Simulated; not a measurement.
Level of theory: DFT PBE, scalar-relativistic, plane waves, PAW. All cells share a 420 eV cutoff and Γ-centred k meshes spaced at most about 0.3 Å⁻¹ (about 0.25 or finer for metals, 2π included). No spin polarisation.

Each guess is relaxed in cell and atoms at zero pressure, on a coarse mesh first where it starts far from rest and then on a converged one. The steps can't lower the symmetry of the start, but it can rise. Energies are static (0 K, no zero-point motion).

Two unrelaxed guesses for Y₂Lu₃F:

Guess 1.

```
CELL_PARAMETERS angstrom
4.29065 0.00000 0.00000
-2.14533 3.71581 0.00000
0.00000 0.00000 8.52404
ATOMIC_POSITIONS crystal
Y 0.00000 0.00000 0.24507
Y 0.00000 0.00000 0.75493
Lu 0.33333 0.66667 0.50000
Lu 0.66667 0.33333 0.00000
Lu 0.66667 0.33333 0.50000
F 0.33333 0.66667 0.00000
```

Guess 2.

```
CELL_PARAMETERS angstrom
3.90837 0.00000 0.00000
0.00000 3.90837 0.00000
0.00000 0.00000 8.11328
ATOMIC_POSITIONS crystal
Y 0.00000 0.00000 0.05571
Y 0.50000 0.50000 0.61533
Lu 0.00000 0.00000 0.44069
Lu 0.50000 0.00000 0.23980
Lu 0.00000 0.50000 0.23980
F 0.50000 0.50000 0.97216
```

Question: Which guess leads to the lower structure, and by how much?

Answer: Guess 2 ends lower, by 158 meV/atom. Guess 1: P-6m2 at 22.7 Å³/atom → P-6m2 at 27.9 Å³/atom; Guess 2: P4mm at 20.7 Å³/atom → P4mm at 28.4 Å³/atom. Counting Lu or Y atoms around F (for each partner element, those within 1.25 times its shortest distance or 1.15 times the sum of covalent radii, where it is the nearest in units of that sum or under 1.3; the shortest distance is added where it exceeds 1.18 times the sum of covalent radii), the end of guess 1 has F 5 from 3.1 Å and the end of guess 2 has F 1. End of guess 1. Conventional cell: a = 5.400 Å, c = 6.637 Å. Around Y lie 1 Y at 3.12 Å, 9 Lu at 3.49–3.58 Å, 1 Y at 3.52 Å and 3 F at 3.58 Å; Lu on its first site is surrounded by 3 Lu at 3.12 Å, 2 F at 3.32 Å and 6 Y at 3.49 Å; around F lie 3 Lu at 3.12 Å, 2 Lu at 3.32 Å and 6 Y at 3.58 Å; 2 more sites not described. End of guess 2. Conventional cell: a = 4.505 Å, c = 8.388 Å. Y on its first site is surrounded by 1 Lu at 3.16 Å, 4 F at 3.19 Å, 4 Lu at 3.71 Å and 4 Y at 3.91 Å; Lu on a site of symmetry 4mm is surrounded by 5 Y at 3.16–3.31 Å and 4 Lu at 3.20 Å; F has 1 Y at 2.17 Å and 4 Y at 3.19 Å; 2 more sites not described.

Ends held by symmetry can be saddle points.
